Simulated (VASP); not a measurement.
## From VASP inputs to the unnamed code: ZnSe (distorted wurtzite)

INCAR

```
LASPH = .TRUE.
GGA = PE
ISIF = 2
NELM = 120
EDIFF = 1E-7
LCHARG = .FALSE.
ISMEAR = -1
PREC = Accurate
NSW = 0
IBRION = -1
LWAVE = .FALSE.
NBANDS = 26
ENCUT = 520
LREAL = .FALSE.
SIGMA = 0.02
```

KPOINTS

```
KPOINTS created by Atomic Simulation Environment
0
Gamma
6 6 4
0 0 0
```

POSCAR

```
Zn Se
 1.0000000000000000
     3.9306000000000001   -0.0856000000000000    0.0479000000000000
    -2.0394000000000001    3.4462000000000002   -0.0402000000000000
     0.0787000000000000   -0.0308000000000000    6.5705999999999998
 Zn  Se
   2   2
Cartesian
  0.0384149199999997  2.2194605600000004  6.5323691500000001
  2.0217131299999997  1.0770406399999999  3.2826552999999996
 -0.0528871400000000  2.3266145600000003  2.4471748199999999
  2.0303994500000000  1.0708114000000000  5.7227043100000001
```

VASP ran with the recommended PBE PAW datasets (36 valence electrons in the cell).

Problem. Write an unnamed-code input for this cell and level of theory.

Solution. 

```yaml
crystal:
  lattice:
    - [3.9306, -0.0856, 0.0479]
    - [-2.0394, 3.4462, -0.0402]
    - [0.0787, -0.0308, 6.5706]
  atoms:
    - { symbol: Zn, position: [0.3329, 0.6612, 0.9958] }
    - { symbol: Zn, position: [0.6776, 0.3338, 0.4967] }
    - { symbol: Se, position: [0.3354, 0.6868, 0.3742] }
    - { symbol: Se, position: [0.6731, 0.3352, 0.8681] }
kpoints:
  mp_grid: { grid: [6, 6, 4] }
hamiltonian:
  xc: pbe
scf:
  occupations: { method: fermi_dirac, width: 0.02 }
  n_extra_bands: 5
output:
  forces: true
  stress: true
  eigenvalues: true
```

Other inputs would serve too.

|  | VASP | unnamed code |
| --- | --- | --- |
| gap between bands v and c on the k mesh | 1.38 eV | 1.38 eV |
| least direct gap on the k mesh | 1.38 eV | 1.38 eV |
| pressure | 5.6 GPa | 5.3 GPa |
| largest force | 1.11 eV/Å | 1.09 eV/Å |

Each program uses its own PAW datasets. VASP's cell holds 36 valence electrons and the unnamed code's 56. The unnamed code's stress includes a Pulay correction; VASP's doesn't.

The PBE single point behind this (4 atoms in its input) took 2.9 min of wall time on one MPI rank of Intel Xeon Platinum 8488C. The command was `mpirun -np 1 vasp_std`. The host was shared, so the time is rough.
